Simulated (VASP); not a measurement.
The system is Si49H20, a slab with vacuum.

```
Si H
1.0
     7.68059    7.68059    0.00000
    -7.68059    7.68059    0.00000
     0.00000    0.00000   23.42765
Si H
49 20
Direct
  0.68504 0.31501 0.40992
  0.81409 0.68231 0.40983
  0.04946 0.95063 0.42851
  0.31771 0.18596 0.40982
  0.96312 0.54021 0.43840
  0.20571 0.79424 0.42740
  0.45980 0.03696 0.43833
  0.53899 0.46103 0.43994
  0.87430 0.39028 0.37740
  0.88320 0.87174 0.37559
  0.12829 0.11685 0.37558
  0.38789 0.37681 0.37802
  0.11312 0.63044 0.37709
  0.36959 0.88678 0.37711
  0.60975 0.12576 0.37737
  0.62324 0.61212 0.37802
  0.99833 0.25219 0.32401
  0.00234 0.74976 0.31204
  0.25027 0.99764 0.31206
  0.49837 0.25114 0.31246
  0.24878 0.50125 0.32521
  0.49880 0.75122 0.32519
  0.74784 0.00170 0.32401
  0.74892 0.50162 0.31247
  0.87271 0.12732 0.26451
  0.87597 0.62504 0.25682
  0.12368 0.87633 0.25565
  0.37496 0.12402 0.25682
  0.12632 0.37464 0.26464
  0.37304 0.62696 0.26516
  0.62539 0.87370 0.26464
  0.62262 0.37742 0.25659
  0.75033 0.24968 0.20257
  0.74827 0.75188 0.20257
  0.99565 0.00436 0.20250
  0.24813 0.25173 0.20257
  0.00295 0.49736 0.20281
  0.25144 0.74856 0.20229
  0.50264 0.99706 0.20281
  0.49544 0.50457 0.20270
  0.87500 0.37500 0.14551
  0.87500 0.87500 0.14551
  0.12500 0.12500 0.14551
  0.37500 0.37500 0.14551
  0.12500 0.62500 0.14551
  0.37500 0.87500 0.14551
  0.62500 0.12500 0.14551
  0.62500 0.62500 0.14551
  0.25500 0.74463 0.52237
  0.95163 0.29837 0.10671
  0.79837 0.45163 0.10671
  0.95163 0.79837 0.10671
  0.79837 0.95163 0.10671
  0.20163 0.04837 0.10671
  0.04837 0.20163 0.10671
  0.45163 0.29837 0.10671
  0.29837 0.45163 0.10671
  0.20163 0.54837 0.10671
  0.04837 0.70163 0.10671
  0.45163 0.79837 0.10671
  0.29837 0.95163 0.10671
  0.70163 0.04837 0.10671
  0.54837 0.20163 0.10671
  0.70163 0.54837 0.10671
  0.54837 0.70163 0.10671
  0.38546 0.77999 0.53441
  0.17262 0.81192 0.56286
  0.23988 0.60929 0.53159
  0.01245 0.98762 0.48781
```

The cell was built by a generator and needn't be a form met in nature.

Program: VASP 6.6.1. Alike in all runs: task single point; no spin polarisation; cell as given; k mesh 1 × 1 × 1; cutoff (eV) 400; smearing gaussian 0.05 eV.

Task: Order these runs on this cell by their band gap on the k mesh, lowest first.
A. level r2SCAN+rVV10; potentials or basis VASP PAW PBE potentials, release 64 (Si, H)
B. level LDA; potentials or basis VASP PAW LDA potentials, release 64 (Si, H)
C. level HSE06+D3(BJ); potentials or basis VASP PAW PBE potentials, release 64 (Si, H); grid for exact exchange (PRECFOCK) Normal; screening parameter 0.2 1/A

Result: B (0.45 eV), A (0.63 eV), C (1.04 eV).

A k mesh can miss the band edges.

Cost: 3 timed runs behind this (inputs of 69 atoms) needed 98 s to 17 min of wall time each, on one NVIDIA H100 GPU, with one MPI rank of AMD EPYC 7R13 (Zen 3). Of these: LDA single point, 98 s; HSE06+D3(BJ) single point, 13 min. Launch command: `mpirun -np 1 vasp_gam > vasp.out`. This isn't a like-for-like benchmark. The hosts and some GPUs were shared with other jobs.
